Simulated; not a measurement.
A trial cell of ScAl3, before relaxation:

```
Sc Al
1.0
     2.84021    0.00000    0.00000
    -1.42010    2.45969    0.00000
     0.00000    0.00000    9.34936
Sc Al
1 3
Direct
  0.66667 0.33333 0.50000
  0.33333 0.66667 0.75000
  0.33333 0.66667 0.25000
  0.66667 0.33333 0.00000
```

Method: DFT PBE, scalar-relativistic, plane waves, PAW. Cutoff 420 eV, Gaussian smearing, Γ-centred meshes. Cell and atoms relax first on a coarse mesh and then on a finer one. In between, the cell is made exact in the group found at 0.06 Å. In metals the finer mesh still leaves noise of several meV/atom or more. The steps can't lower the symmetry of their start. No spin polarisation in the relaxation; trial moments died out in a coarse test.

A guess keeps its type if space group and coordination stay and the shape of the cell changes little (axis ratios within about 15 %, angles within 6°); the volume may change.

Question: Does it keep its structure type, or change into something else?

Answer: It keeps its type. The symmetry stays P-6m2 (No. 187). The volume per atom grows by 13.5 %, from 16.3 to 18.5 Å³. The shortest distance goes from 2.84 Å (Al–Al and Sc–Sc) to 2.83 Å (Al–Al). The ratio c/a of the conventional cell changes by a factor of 0.92. Counting neighbours within 15 % of an atom's shortest distance, the start has Al 12, Sc 12 and the end Al 12, Sc 12.

Formation energies are uncorrected and refer to the elements' standard structures at the same level.

Question: At what energy does it end?

Answer: −0.08 eV/atom.

The last run used an 18×18×6 mesh (in the run's order of axes) for its 4-atom cell and Gaussian smearing of 0.10 eV. A structure relaxed within its symmetry needn't be a true minimum. Another cell of ScAl3 relaxed alike, in Pm-3m, lies 0.38 eV/atom lower, so this cell isn't the stable form at this level.

Wall-clock times with 4 atoms in the input, where recorded: PBE single point (2 runs), 1.1 to 5.1 s each; PBE cell relaxation (3 runs), 6.7 to 51 s each. They ran on one thread of AMD EPYC 7R43 (Zen 3) or Intel Xeon Platinum 8259CL (Skylake/Cascade Lake). Launch command: `dft run input.yaml --threads 1 --pin off --max-ram 2560MiB --backend cpu --events-out ev --progress --plain --runs-dir out`. This isn't a like-for-like benchmark. The hosts were shared, and the program was a development build.
